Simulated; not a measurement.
Input

```yaml
crystal:
  lattice:
    - [-2.9429343568, 2.9428246013, 1.6132289971]
    - [2.9428246013, -2.9429343568, 1.6132289971]
    - [2.9429529776, 2.9429529776, -1.6134300143]
  atoms:
    - { symbol: Sc, position: [0.9999990428, 9.572e-07, 1.0] }
    - { symbol: Sc, position: [0.7500009572, 0.2499990428, 0.5] }
hamiltonian:
  xc: rpbe
  pseudopotentials:
    kind: paw
    paw:
      Sc: "pseudopotentials/Sc.paw"
basis:
  ecutwfc: 420
  fft_grid_basis: typed
kpoints:
  mp_grid: { grid: [13, 13, 9], shift: [0, 0, 0] }
magnetization:
  spin_polarized: false
scf:
  occupations: { method: fermi_dirac, width: 0.1 }
  lower_state_search: "off"
output:
  stress: true
```

Terminal output

```
Engine: dft, aarch64-unknown-linux-gnu
Pseudopotentials: kind: paw
Pseudopotential: Sc, paw, valence charge 11, recommended cutoff 420 eV (normal) 
Functional definition: RPBE
  parameter kappa = 0.804
  parameter beta = 0.06672455060314922
  exchange = rpbe_x(kappa = kappa, mu = beta*pi^2/3)
  correlation = pbe_c(beta = beta)
Crystal: 2 atoms, lattice volume = 55.886 Å³
Basis set: ecut = 420 eV, 1125 PW (Γ)
Bands: 15, of which v1, the nominal top of the filled ones, is band 11 counted from 1 (10 counted from 0)
Symmetry: 4 space group operations
Space group: C2/c (ITA 15), of the structure as read, at distance tolerance 3.8e-5 Å
k-points: 413 of 1521
Non-local potential: Sc, projectors of the file, l = 0: 3, l = 1: 2, l = 2: 3, l = 3: 1
PAW form: soft (Blöchl's): semilocal exchange-correlation on the pseudo side does not see the compensation charge
PAW frozen core: Sc, regenerated for the run's functional, and the local potential with it (the file was generated under x = pbe(κ = 0.804, μ = 0.2195149727645171), c = pbe(β = 0.06672455060314922))
PAW one-centre angular grid: Sc, 590 points (default); XC on 64 Gauss nodes
Initial density: superposition of atomic densities (neutral atoms: chi_scale 0, normalization atom), corrected by the library's trained network
Initial wavefunctions: pseudopotential atomic-orbital guess
Functional: x = rpbe, c = pbe(β = 0.06672455060314922)
SCF iter   1: F=—  HF=-4279.512300 eV  |F-HF|=—  |Δ(HF+E_count)|=         —  Δρ=2.51e-3  dr2=4.17e-3  ethr=1.77e-3  ⟨swp⟩=3.0  Hψ=26196  notcnv=0
SCF iter   2: F=—  HF=-4279.512099 eV  |F-HF|=—  |Δ(HF+E_count)|=   2.01e-4  Δρ=1.54e-3  dr2=1.66e-3  ethr=1.89e-5  ⟨swp⟩=1.0  Hψ=9499  notcnv=0
SCF iter   3: F=—  HF=-4279.512302 eV  |F-HF|=—  |Δ(HF+E_count)|=   2.03e-4  Δρ=2.45e-4  dr2=4.24e-5  ethr=7.56e-6  ⟨swp⟩=2.2  Hψ=7790  notcnv=0
SCF iter   4: F=—  HF=-4279.512303 eV  |F-HF|=—  |Δ(HF+E_count)|=   1.59e-6  Δρ=5.73e-5  dr2=1.14e-6  ethr=1.93e-7  ⟨swp⟩=2.1  Hψ=7759  notcnv=0
iter 5 did not close the SCF: its close was put off for the readings that it lacked (scf_convergence_deferred on its scf_iter line)
SCF iter   5: F=-4279.512305 eV  HF=-4279.512305 eV  |F-HF|=4.60e-8  |Δ(HF+E_count)|=   1.33e-6  Δρ=1.23e-5  dr2=5.13e-8  ethr=5.20e-9  ⟨swp⟩=2.6  Hψ=11623  notcnv=0
SCF iter   6: F=-4279.512305 eV  HF=-4279.512305 eV  |F-HF|=1.21e-9  |Δ(HF+E_count)|=   5.08e-8  Δρ=2.28e-6  dr2=1.98e-9  ethr=2.33e-10  ⟨swp⟩=2.0  Hψ=19031  notcnv=0
SCF 1 converged in 6 iterations: F = -4279.512305 eV  dr2 = 1.98e-9
SCF converged after 6 iterations
Free energy (F): -4279.512305 eV
Harris-Foulkes:  -4279.512305 eV  (|F-HF|=1.21e-9)
Internal energy: -4279.368751 eV  (E = F + TS)
E sigma→0 (E₀):  -4279.440528 eV
Entropy (-TS):   -0.143554 eV (-71.777 meV/atom)
Fermi energy:    8.033980 eV
--- Per-component energies (eV) ---
  E_band       = -373.472358
  E_kinetic    = 517.836238
  E_local      = -1819.842014  (includes V_loc(G=0)·N_el)
  E_nonlocal   = 165.261700
  E_hartree    = 625.206135
  E_xc         = -207.402601
  E_vxc        = -255.687218  (∫ρ·V_xc dr)
  E_paw        = -1919.192006  (= ΣΔE_a)
  E_vpaw       = -231.452985  (= ΣTr[D̂ρ^β])
  E_aug_tail   = 0.000021  (compensation charges beyond the density's cutoff)
  E_ewald      = -1641.132028
  E_core_change = -0.104196  (= ΣΔE_core)
  E_smearing   = -0.143554  (= −TS)
  E_closure    = -0.000000  (closes the sum)
  Σ components = -4279.512305   (vs F -4279.512305, Δ=0.00e0)
--- Stress (GPa, compression-positive) ---
       -2.620208       0.000093       0.000937
        0.000093      -2.620208       0.000937
        0.000937       0.000937      -3.239107
  P = ⅓ Tr σ = -2.8265 GPa (-28.265 kbar)
```

Time and hardware: the RPBE equation of state behind this (2 atoms in its input) took 6.6 s of wall time on 2 threads (processor not recorded). The program was a development build.
